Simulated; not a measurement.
# ²⁷Al nuclear quadrupole resonance in Al4C3

Cell: a COD entry whose atoms were relaxed with PBE, the cell held.

Space group R-3m:H (No. 166); a = 3.3290, c = 24.9800 Å, γ = 120.00°.

```csv
site,Wyckoff,site symmetry,x,y,z
Al1,6c,3m,0.0000,0.0000,0.1299
Al3,6c,3m,0.0000,0.0000,0.2935
C5,6c,3m,0.0000,0.0000,0.2168
C7,3a,-3m,0.0000,0.0000,0.0000
```

One atom of each set is listed; the run and its k-mesh use a cell of 7 atoms with edges of 8.55, 8.55, 8.55 Å.

Method: Kohn–Sham DFT, r2SCAN, plane waves and PAW, scalar-relativistic, 500 eV cutoff, Γ-centred 11×11×11 k-points, Fermi–Dirac smearing 0.01 eV.

²⁷Al: I = 5/2, Q = 146.6 mb (year-2017 value). Static lattice, zero field.

Sites with a gradient: Al1 (2 atoms; 4 C at 1.95–2.17 Å; also 1 C at 3.24 Å); Al3 (2 atoms; 4 C at 1.92–2.16 Å).

Question: The simulated spectrum has lines at 2.12, 2.51, 4.25, 5.02 MHz. Sort them into the sets that belong together, and say which site each set most likely comes from.

Answer: For I = 5/2 and η = 0 the lines are 3|C_Q|/20 and twice that; η pulls their ratio below 2. Al1: 2.51, 5.02 MHz (|C_Q| = 16.7 MHz, η = 0.00). Al3: 2.12, 4.25 MHz (|C_Q| = 14.2 MHz, η = 0.00).

The sites follow from the calculation. An axis of threefold or higher order runs through Al3 and Al1, so V_zz lies along it and η is zero.

With these PAW files V_zz is typically within 2 to 3 % of all-electron values, but misses above 10 % occur on Al.

The run behind this (7 atoms in its input) took 46 s (wall time) on one thread of Arm Neoverse V2, with a peak memory of 0.65 GiB. Launch command: `dft run input.yaml --threads 1 --pin off --max-ram 3072MiB --backend cpu --events-out ev --progress --plain --runs-dir out`. The host was shared, and the program was a development build.
